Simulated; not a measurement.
ZrAs:

```xyz
2
Lattice="2.9486 0.0000 0.0000 -1.4743 2.5535 0.0000 0.0000 0.0000 5.8101" Properties=species:S:1:pos:R:3 pbc="T T T"
Zr    0.0000    0.0000    2.2580
As    0.0000    0.0000    5.7292
```

The cell was built by a generator and needn't be a form met in nature.

- Program: an electronic-structure code
- Task: relaxation of cell and atoms
- Functional: HF
- Potentials or basis: built-in PAW
- Cutoff: 420 eV (not typed: the program's choice for these potentials)
- k mesh: 5 × 5 × 3
- Occupations: fermi-dirac, width 0.05 eV
- Spin: no spin polarisation

At the start: volume 21.87 Å³/atom.

Problem. Where does the relaxation end?

Solution. It ends after 10 steps and the volume is 25.66 Å³/atom (+17.3 %); space group P6/mmm (No. 191, to 0.05 Å).

Step by step:
```csv
step,energy change (eV),largest force (eV/Å),volume (Å³)
1,0.0000,4.5164,43.75
2,-1.2537,1.3387,48.19
3,-1.6286,0.5169,48.00
4,-1.7013,0.4210,49.51
5,-1.7544,0.4377,50.32
6,-1.7707,0.0084,51.29
7,-1.7708,0.0001,51.23
8,-1.7789,0.0001,51.23
9,-1.7789,0.0001,51.32
10,-1.7790,0.0001,51.32
```

Final structure:
```xyz
2
Lattice="3.3078 0.0000 0.0000 -1.6539 2.8646 0.0000 0.0000 0.0000 5.4164" Properties=species:S:1:pos:R:3 pbc="T T T"
Zr    0.0000    0.0000    2.3689
As    0.0000    0.0000    5.0771
```

Caveat: the k mesh is coarse (spacing up to 0.49 Å⁻¹), so the values aren't converged, least of all with exact exchange; the volume moved by over 15 %; the plane-wave basis is chosen anew once the cell has moved, so the energies of steps on either side of that aren't comparable; the PAW data sets come from PBE, with cores solved anew for the run's functional, which leaves a small shift of forces and pressure.

Cost: the HF cell relaxation behind this (2 atoms in its input) took 1.8 min of wall time on one NVIDIA H100 GPU, with 2 threads of AMD EPYC 7R13 (Zen 3). The host was shared with other jobs. The program was a development build.
